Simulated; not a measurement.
Theory: DFT PBE, scalar-relativistic, plane waves, PAW. All cells share a 420 eV cutoff and Γ-centred k meshes spaced at most about 0.3 Å⁻¹ (about 0.25 or finer for metals, 2π included). No spin polarisation.

Each guess is relaxed in cell and atoms at zero pressure, on a coarse mesh first where it starts far from rest and then on a converged one. The steps can't lower the symmetry of the start, but it can rise. Energies are static (0 K, no zero-point motion).

Two unrelaxed guesses for RbAl₂:

A.

```cif
data_structure
_symmetry_space_group_name_H-M 'P6/mmm'
_symmetry_Int_Tables_number 191
_cell_length_a 5.0582
_cell_length_b 5.0582
_cell_length_c 3.1425
_cell_angle_alpha 90.000
_cell_angle_beta 90.000
_cell_angle_gamma 120.000
_cell_volume 69.63
loop_
_atom_site_label
_atom_site_type_symbol
_atom_site_symmetry_multiplicity
_atom_site_Wyckoff_symbol
_atom_site_fract_x
_atom_site_fract_y
_atom_site_fract_z
_atom_site_occupancy
Rb1 Rb 1 a 0.00000 0.00000 0.00000 1
Al1 Al 2 d 0.33333 0.66667 0.50000 1
```

B.

```cif
data_structure
_symmetry_space_group_name_H-M 'P-6m2'
_symmetry_Int_Tables_number 187
_cell_length_a 6.0604
_cell_length_b 6.0604
_cell_length_c 3.7150
_cell_angle_alpha 90.000
_cell_angle_beta 90.000
_cell_angle_gamma 120.000
_cell_volume 118.17
loop_
_atom_site_label
_atom_site_type_symbol
_atom_site_symmetry_multiplicity
_atom_site_Wyckoff_symbol
_atom_site_fract_x
_atom_site_fract_y
_atom_site_fract_z
_atom_site_occupancy
Rb1 Rb 1 b 0.00000 0.00000 0.50000 1
Al1 Al 1 e 0.66667 0.33333 0.00000 1
Al2 Al 1 d 0.33333 0.66667 0.50000 1
```

Task: Where do they end, and which end is lower?

Result: A ends lower, by 0.38 eV/atom. A: P6/mmm at 23.2 Å³/atom → P6/mmm (AlB2 type) at 35.4 Å³/atom; B: P-6m2 at 39.4 Å³/atom → P-6m2 at 28.9 Å³/atom. Counting all near atoms (those within 1.25 times the shortest distance at each site; a plus sign parts nearer from farther groups; a slash parts the counts of unlike sites), the end of A has Rb 12+6, Al 3 and the end of B has Rb 2+9, Al 2+9/2+12. End of A. Conventional cell: a = 4.538 Å, c = 5.955 Å. Around Rb lie 12 Al at 3.97 Å and 6 Rb at 4.54 Å; around Al lie 3 Al at 2.62 Å and 6 Rb at 3.97 Å. End of B. Conventional cell: a = 5.769 Å, c = 3.007 Å. Rb is surrounded by 2 Rb at 3.01 Å, 3 Al at 3.33 Å and 6 Al at 3.65 Å; around Al on its first site lie 2 Al at 3.01 Å, 6 Al at 3.65 Å and 6 Rb at 3.65 Å; around Al on its second site lie 2 Al at 3.01 Å, 3 Rb at 3.33 Å and 6 Al at 3.65 Å.

Ends held by symmetry can be saddle points. Even the lowest of the cells shown lies +0.26 eV/atom against the elements. Some structure types and database cells were kept out of the candidates from the start, so a known form may be missing.
